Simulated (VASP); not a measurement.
# Te (Im-3m) in VASP: further runs, part 2 of 2

VASP 6.6.1.

## (3) Electric field gradients, PBE (volume scaled by 1.06, PAW files)

Contents of INCAR:

```
SYSTEM = Te
PREC     = Accurate       ! precision mode
ENCUT    = 520            ! plane-wave cutoff, eV
EDIFF    = 1E-8           ! SCF threshold, eV
ISMEAR   = -1             ! smearing method
SIGMA    = 0.05           ! smearing width, eV
LREAL    = .False.        ! projectors in reciprocal space
LASPH    = .True.         ! aspherical terms in the spheres
NELM     = 100            ! most SCF steps
ALGO     = Normal         ! electronic algorithm
ISIF     = 2              ! what is computed and relaxed
LWAVE    = .False.        ! write WAVECAR
LCHARG   = .False.        ! write CHGCAR
GGA      = PE             ! functional
LEFG     = .True.       
NBANDS   = 9              ! bands
```

Contents of KPOINTS:

```
regular mesh
0
Gamma
  14 14 14
  0 0 0
```

Contents of POSCAR:

```
Te
1.0
   -1.9639801922      1.9639801922      1.9639801922
    1.9639801922     -1.9639801922      1.9639801922
    1.9639801922      1.9639801922     -1.9639801922
Te
1
Direct
    0.0000000000      0.0000000000      0.0000000000
```

Potentials or basis: VASP PAW PBE potentials, release 64 (Te).

Launch:

```bash
cat potpaw_PBE.64/Te/POTCAR > POTCAR
mpirun -np 1 vasp_std > vasp.out
```

OUTCAR:

```text
SYSTEM = Te
   PREC = Accurate
   ENCUT = 520
   EDIFF = 1E-8
   ISMEAR = -1
   LREAL = .False.
   LASPH = .True.
   NELM = 100
   ISIF = 2
   GGA = PE

 ion  position               nearest neighbor table
   1  0.000  0.000  0.000-

  LATTYP: Found a body centered cubic cell.
 ALAT       =     3.9279603844

  Lattice vectors:

 A1 = (  -1.9639801922,   1.9639801922,   1.9639801922)
 A2 = (   1.9639801922,  -1.9639801922,   1.9639801922)
 A3 = (   1.9639801922,   1.9639801922,  -1.9639801922)

Analysis of symmetry for initial positions (statically):
=====================================================================
 Subroutine PRICEL returns:
 Original cell was already a primitive cell.

 Routine SETGRP: Setting up the symmetry group for a
 body centered cubic supercell.

 Subroutine GETGRP returns: Found 48 space group operations
 (whereof 48 operations were pure point group operations)
[... 469 lines left out ...]

 VOLUME and BASIS-vectors are now :
 -----------------------------------------------------------------------------
  energy-cutoff  :      520.00
  volume of cell :       30.30
      direct lattice vectors                 reciprocal lattice vectors
    -1.963980192  1.963980192  1.963980192     0.000000000  0.254585052  0.254585052
     1.963980192 -1.963980192  1.963980192     0.254585052  0.000000000  0.254585052
     1.963980192  1.963980192 -1.963980192     0.254585052  0.254585052  0.000000000

 POSITION                                       TOTAL-FORCE (eV/Angst)
 -----------------------------------------------------------------------------------
      0.00000      0.00000      0.00000        -0.000000      0.000000     -0.000000
 -----------------------------------------------------------------------------------
    total drift:                                0.000000      0.000000      0.000000

  FREE ENERGIE OF THE ION-ELECTRON SYSTEM (eV)
  ---------------------------------------------------
  free  energy   TOTEN  =        -2.8215342334 eV

  energy  without entropy=       -2.8142861881  energy(sigma->0) =       -2.81791021

 Electric field gradients (V/A^2)
---------------------------------------------------------------------
 ion       V_xx      V_yy      V_zz      V_xy      V_xz      V_yz
---------------------------------------------------------------------
   1       0.000     0.000     0.000    -0.000    -0.000    -0.000
---------------------------------------------------------------------

 Electric field gradients after diagonalization (V/A^2)
 (convention: |V_zz| > |V_xx| > |V_yy|)
----------------------------------------------------------------------
 ion       V_xx      V_yy      V_zz     asymmetry (V_yy - V_xx)/ V_zz
----------------------------------------------------------------------
   1       0.000     0.000    -0.000       0.000
----------------------------------------------------------------------

           NMR quadrupolar parameters

 Cq : quadrupolar parameter    Cq=e*Q*V_zz/h
 eta: asymmetry parameters     (V_yy - V_xx)/ V_zz
 Q  : nuclear electric quadrupole moment in mb (millibarn)
----------------------------------------------------------------------
 ion       Cq(MHz)       eta       Q (mb)
----------------------------------------------------------------------
   1      -0.000       0.000       1.000
----------------------------------------------------------------------
```

OSZICAR:

```text
N       E                     dE             d eps       ncg     rms          rms(c)
DAV:   1     0.995854129879E+01    0.99585E+01   -0.22984E+03  1872   0.505E+02
DAV:   2    -0.252288235551E+01   -0.12481E+02   -0.12172E+02  2437   0.669E+01
DAV:   3    -0.282052005251E+01   -0.29764E+00   -0.29653E+00  2331   0.104E+01
DAV:   4    -0.282212062042E+01   -0.16006E-02   -0.16005E-02  2587   0.891E-01
DAV:   5    -0.282213095028E+01   -0.10330E-04   -0.10330E-04  2364   0.602E-02    0.576E+00
DAV:   6    -0.282116720760E+01    0.96374E-03   -0.33245E-03  2170   0.292E-01    0.355E+00
DAV:   7    -0.282155687692E+01   -0.38967E-03   -0.73632E-03  2087   0.433E-01    0.210E-01
DAV:   8    -0.282153640984E+01    0.20467E-04   -0.26539E-04  2060   0.926E-02    0.372E-02
DAV:   9    -0.282153570625E+01    0.70359E-06   -0.41231E-06  2707   0.158E-02    0.657E-03
DAV:  10    -0.282153436821E+01    0.13380E-05   -0.65680E-07  2211   0.361E-03    0.645E-03
DAV:  11    -0.282153419156E+01    0.17665E-06   -0.44459E-08  2136   0.132E-03    0.632E-04
DAV:  12    -0.282153421626E+01   -0.24707E-07   -0.14785E-09  1380   0.228E-04    0.149E-04
DAV:  13    -0.282153422666E+01   -0.10393E-07   -0.28946E-10  1124   0.119E-04    0.105E-04
DAV:  14    -0.282153423340E+01   -0.67388E-08   -0.57378E-11  1087   0.461E-05
   1 F= -.28215342E+01 E0= -.28179102E+01  d E =-.724805E-02
```

stdout:

```text
POSCAR found type information on POSCAR Te
 POSCAR found :  1 types and       1 ions
 scaLAPACK will be used
 LDA part: xc-table for (Slater+PW92), standard interpolation
 POSCAR, INCAR and KPOINTS ok, starting setup
 FFT: planning ... GRIDC
 FFT: planning ... GRID_SOFT
 FFT: planning ... GRID
 WAVECAR not read
 entering main loop
ion   1
```

Run time: 16 s. Hardware: 1 thread of Intel Xeon Platinum 8559C (Emerald Rapids), shared host; peak memory 0.17 GiB.

Results:

```
Free energy            : -2.8215 eV
Pressure               : -2.8 GPa
Band gap on the k mesh : none (metal or under the smearing width)
```

Electric field gradients, principal values (V/Å²):
```tsv
atom	Vxx	Vyy	Vzz
1 Te	0.000	0.000	0.000
```

The run has no spin-orbit coupling, so splittings on Te are missing.

## (4) Electric field gradients, PBE (volume scaled by 1.03, PAW files)

Contents of INCAR:

```
PREC = Accurate
ENCUT = 520
EDIFF = 1E-8
ISMEAR = -1
SIGMA = 0.05
LREAL = F
LASPH = T
NELM = 100
ALGO = Fast
ISIF = 2
LWAVE = F
LCHARG = F
GGA = PE
LEFG = T
NBANDS = 9
```

Contents of KPOINTS:

```
regular mesh
0
Gamma
  14 14 14
```

Contents of POSCAR:

```
Te
1.0
   -1.9452744824      1.9452744824      1.9452744824
    1.9452744824     -1.9452744824      1.9452744824
    1.9452744824      1.9452744824     -1.9452744824
Te
1
Direct
    0.0000000000      0.0000000000      0.0000000000
```

Potentials or basis: VASP PAW PBE potentials, release 64 (Te).

Launch:

```bash
cat potpaw_PBE.64/Te/POTCAR > POTCAR
mpirun -np 1 vasp_std > vasp.out
```

OUTCAR:

```text
PREC = Accurate
   ENCUT = 520
   EDIFF = 1E-8
   ISMEAR = -1
   LREAL = F
   LASPH = T
   NELM = 100
   ISIF = 2
   GGA = PE

 ion  position               nearest neighbor table
   1  0.000  0.000  0.000-

  LATTYP: Found a body centered cubic cell.
 ALAT       =     3.8905489648

  Lattice vectors:

 A1 = (  -1.9452744824,   1.9452744824,   1.9452744824)
 A2 = (   1.9452744824,  -1.9452744824,   1.9452744824)
 A3 = (   1.9452744824,   1.9452744824,  -1.9452744824)

Analysis of symmetry for initial positions (statically):
=====================================================================
 Subroutine PRICEL returns:
 Original cell was already a primitive cell.

 Routine SETGRP: Setting up the symmetry group for a
 body centered cubic supercell.

 Subroutine GETGRP returns: Found 48 space group operations
 (whereof 48 operations were pure point group operations)
 out of a pool of 48 trial point group operations.

The static configuration has the point symmetry O_h .

Analysis of symmetry for dynamics (positions and initial velocities):
=====================================================================
 Subroutine PRICEL returns:
 Original cell was already a primitive cell.

 Routine SETGRP: Setting up the symmetry group for a
 body centered cubic supercell.

 Subroutine GETGRP returns: Found 48 space group operations
 (whereof 48 operations were pure point group operations)
 out of a pool of 48 trial point group operations.

[... 157 lines left out ...]
      1      -6.2161      2.00000
      2      10.1882      0.00000
      3      10.1882      0.00000
      4      10.1882      0.00000
      5      16.7952      0.00000
      6      17.1882      0.00000
      7      17.1882      0.00000
      8      17.1882      0.00000
      9      19.3090      0.00000
[... 265 lines left out ...]
 k-point    24 :       0.3571    0.2857    0.0000
  band No.  band energies     occupation
      1      -2.9077      2.00000
      2       2.8894      2.00000
      3       3.8385      2.00000
      4       8.2691      0.00000
      5      14.7576      0.00000
      6      17.1846      0.00000
      7      18.0576      0.00000
      8      21.0049      0.00000
      9      22.8863      0.00000

 [... further k-points ...]

------------------------ aborting loop because EDIFF is reached ----------------------------------------

  FORCE on cell =-STRESS in cart. coord.  units (eV):
  Direction    XX          YY          ZZ          XY          YZ          ZX
  --------------------------------------------------------------------------------------
  -------------------------------------------------------------------------------------
  Total       -0.2858332     -0.2858332     -0.2858332     -0.0000000     -0.0000000     -0.0000000
  in kB      -15.5532316    -15.5532316    -15.5532316     -0.0000000     -0.0000000     -0.0000000
  external PRESSURE =     -15.5532316 kB  Pullay stress =       0.0000000 kB

 VOLUME and BASIS-vectors are now :
 -----------------------------------------------------------------------------
  energy-cutoff  :      520.00
  volume of cell :       29.44
      direct lattice vectors                 reciprocal lattice vectors
    -1.945274482  1.945274482  1.945274482     0.000000000  0.257033136  0.257033136
     1.945274482 -1.945274482  1.945274482     0.257033136  0.000000000  0.257033136
     1.945274482  1.945274482 -1.945274482     0.257033136  0.257033136  0.000000000

 POSITION                                       TOTAL-FORCE (eV/Angst)
 -----------------------------------------------------------------------------------
      0.00000      0.00000      0.00000        -0.000000     -0.000000      0.000000
 -----------------------------------------------------------------------------------
    total drift:                                0.000000      0.000000      0.000000

  FREE ENERGIE OF THE ION-ELECTRON SYSTEM (eV)
  ---------------------------------------------------
  free  energy   TOTEN  =        -2.8333075824 eV

  energy  without entropy=       -2.8262542873  energy(sigma->0) =       -2.82978093

 Electric field gradients (V/A^2)
---------------------------------------------------------------------
 ion       V_xx      V_yy      V_zz      V_xy      V_xz      V_yz
---------------------------------------------------------------------
   1       0.000    -0.000     0.000    -0.000    -0.000    -0.000
---------------------------------------------------------------------

 Electric field gradients after diagonalization (V/A^2)
 (convention: |V_zz| > |V_xx| > |V_yy|)
----------------------------------------------------------------------
 ion       V_xx      V_yy      V_zz     asymmetry (V_yy - V_xx)/ V_zz
----------------------------------------------------------------------
   1       0.000     0.000    -0.000       0.000
----------------------------------------------------------------------

           NMR quadrupolar parameters

 Cq : quadrupolar parameter    Cq=e*Q*V_zz/h
 eta: asymmetry parameters     (V_yy - V_xx)/ V_zz
 Q  : nuclear electric quadrupole moment in mb (millibarn)
----------------------------------------------------------------------
 ion       Cq(MHz)       eta       Q (mb)
----------------------------------------------------------------------
   1      -0.000       0.000       1.000
----------------------------------------------------------------------
```

Wall time 25 s (1 thread of Intel Xeon Platinum 8559C (Emerald Rapids), shared host); peak memory 0.16 GiB.

What came out:

- Free energy: -2.8333 eV
- Pressure: -1.6 GPa
- Band gap on the k mesh: none (metal or under the smearing width)

Electric field gradients, principal values (V/Å²):
```csv
atom,Vxx,Vyy,Vzz
1 Te,0.000,0.000,0.000
```

The run has no spin-orbit coupling, so splittings on Te are missing.

## (5) Overview

```csv
task,cell,k mesh for the DOS,occupations for the DOS,gap on the mesh (eV),pressure (GPa)
density of states,as given,21 × 21 × 21,tetrahedron,-,-
electric field gradients,"volume scaled by 1.06, PAW files",-,-,none,-2.8
electric field gradients,"volume scaled by 1.03, PAW files",-,-,none,-1.6
```

Alike in all rows: level PBE; potentials or basis VASP PAW PBE potentials, release 64 (Te); no spin polarisation; k mesh 14 × 14 × 14; cutoff (eV) 520; smearing fermi-dirac 0.05 eV.

Caveats: tetrahedron occupations give inexact forces and stress in metals (some runs).

Absolute energies hang on the potentials; compare differences alone.
